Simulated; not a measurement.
Input

```yaml
crystal:
  lattice:
    - [4.4503353208, 0.0, 0.0]
    - [-2.2251676604, 3.8541034432, 0.0]
    - [0.0, 0.0, 7.2947657416]
  atoms:
    - { symbol: Sr, position: [0.3333333333, 0.6666666667, 0.25] }
    - { symbol: Sr, position: [0.6666666667, 0.3333333333, 0.75] }
hamiltonian:
  xc: revpbe
  pseudopotentials:
    kind: paw
    paw:
      Sr: "pseudopotentials/Sr.paw"
basis:
  ecutwfc: 420
  fft_grid_basis: typed
kpoints:
  mp_grid: { grid: [10, 10, 5], shift: [0, 0, 0] }
magnetization:
  spin_polarized: false
scf:
  occupations: { method: fermi_dirac, width: 0.1 }
  lower_state_search: "off"
output:
  stress: true
```

Output

```
Engine: dft, x86_64-unknown-linux-gnu
Pseudopotentials: kind: paw
Pseudopotential: Sr, paw, valence charge 10, recommended cutoff 420 eV (normal) 
Functional definition: revPBE
  parameter kappa = 1.245
  parameter beta = 0.06672455060314922
  exchange = pbe_x(kappa = kappa, mu = beta*pi^2/3)
  correlation = pbe_c(beta = beta)
Crystal: 2 atoms, lattice volume = 125.120 Å³
Basis set: ecut = 420 eV, 2467 PW (Γ)
Bands: 14, of which v1, the nominal top of the filled ones, is band 10 counted from 1 (9 counted from 0)
Symmetry: 24 space group operations
Space group: P63/mmc (ITA 194), of the structure as read, at distance tolerance 5.0e-5 Å
k-points: 42 of 500
Non-local potential: Sr, projectors of the file, l = 0: 3, l = 1: 2, l = 2: 2
PAW form: soft (Blöchl's): semilocal exchange-correlation on the pseudo side does not see the compensation charge
PAW frozen core: Sr, regenerated for the run's functional, and the local potential with it (the file was generated under x = pbe(κ = 0.804, μ = 0.2195149727645171), c = pbe(β = 0.06672455060314922))
PAW one-centre angular grid: Sr, 110 points (default); XC on 64 Gauss nodes
Initial density: superposition of atomic densities (neutral atoms: chi_scale 0, normalization atom), corrected by the library's trained network
Initial wavefunctions: pseudopotential atomic-orbital guess
Functional: x = revpbe(κ = 1.245, μ = 0.2195149727645171), c = pbe(β = 0.06672455060314922)
SCF iter   1: F=—  HF=-7098.161175 eV  |F-HF|=—  |Δ(HF+E_count)|=         —  Δρ=1.54e-3  dr2=5.75e-3  ethr=1.77e-3  ⟨swp⟩=9.5  Hψ=4525  notcnv=0
SCF iter   2: F=—  HF=-7098.162839 eV  |F-HF|=—  |Δ(HF+E_count)|=   1.66e-3  Δρ=1.13e-3  dr2=3.25e-3  ethr=2.88e-5  ⟨swp⟩=2.3  Hψ=1208  notcnv=0
SCF iter   3: F=—  HF=-7098.163129 eV  |F-HF|=—  |Δ(HF+E_count)|=   2.90e-4  Δρ=3.35e-4  dr2=3.63e-4  ethr=1.62e-5  ⟨swp⟩=1.0  Hψ=588  notcnv=0
SCF iter   4: F=—  HF=-7098.163074 eV  |F-HF|=—  |Δ(HF+E_count)|=   5.48e-5  Δρ=2.12e-4  dr2=2.88e-5  ethr=1.81e-6  ⟨swp⟩=1.3  Hψ=640  notcnv=0
SCF iter   5: F=—  HF=-7098.163077 eV  |F-HF|=—  |Δ(HF+E_count)|=   2.52e-6  Δρ=1.68e-5  dr2=5.03e-7  ethr=1.44e-7  ⟨swp⟩=2.1  Hψ=734  notcnv=0
SCF iter   6: F=-7098.163077 eV  HF=-7098.163077 eV  |F-HF|=2.04e-8  |Δ(HF+E_count)|=   2.56e-8  Δρ=1.18e-5  dr2=8.58e-8  ethr=5.00e-10  ⟨swp⟩=5.7  Hψ=2571  notcnv=0
SCF 1 converged in 6 iterations: F = -7098.163077 eV  dr2 = 8.58e-8
SCF converged after 6 iterations
Free energy (F): -7098.163077 eV
Harris-Foulkes:  -7098.163077 eV  (|F-HF|=2.04e-8)
Internal energy: -7098.068289 eV  (E = F + TS)
E sigma→0 (E₀):  -7098.115683 eV
Entropy (-TS):   -0.094788 eV (-47.394 meV/atom)
Fermi energy:    4.288717 eV
--- Per-component energies (eV) ---
  E_band       = -292.193360
  E_kinetic    = 481.196450
  E_local      = -1610.261335  (includes V_loc(G=0)·N_el)
  E_nonlocal   = 403.963446
  E_hartree    = 415.337153
  E_xc         = -342.460818
  E_vxc        = -317.413558  (∫ρ·V_xc dr)
  E_paw        = -5398.116398  (= ΣΔE_a)
  E_vpaw       = -80.357064  (= ΣTr[D̂ρ^β])
  E_aug_tail   = -0.000002  (compensation charges beyond the density's cutoff)
  E_ewald      = -1047.630813
  E_core_change = -0.095972  (= ΣΔE_core)
  E_smearing   = -0.094788  (= −TS)
  E_closure    = -0.000000  (closes the sum)
  Σ components = -7098.163077   (vs F -7098.163077, Δ=0.00e0)
--- Stress (GPa, compression-positive) ---
       -0.746658      -0.000000       0.000000
        0.000000      -0.746658       0.000000
        0.000000       0.000000      -0.738774
  P = ⅓ Tr σ = -0.7440 GPa (-7.440 kbar)
```

Timing: the revPBE equation of state behind this (2 atoms in its input) took 0.98 s of wall time on 2 threads (processor not recorded). The program was a development build.
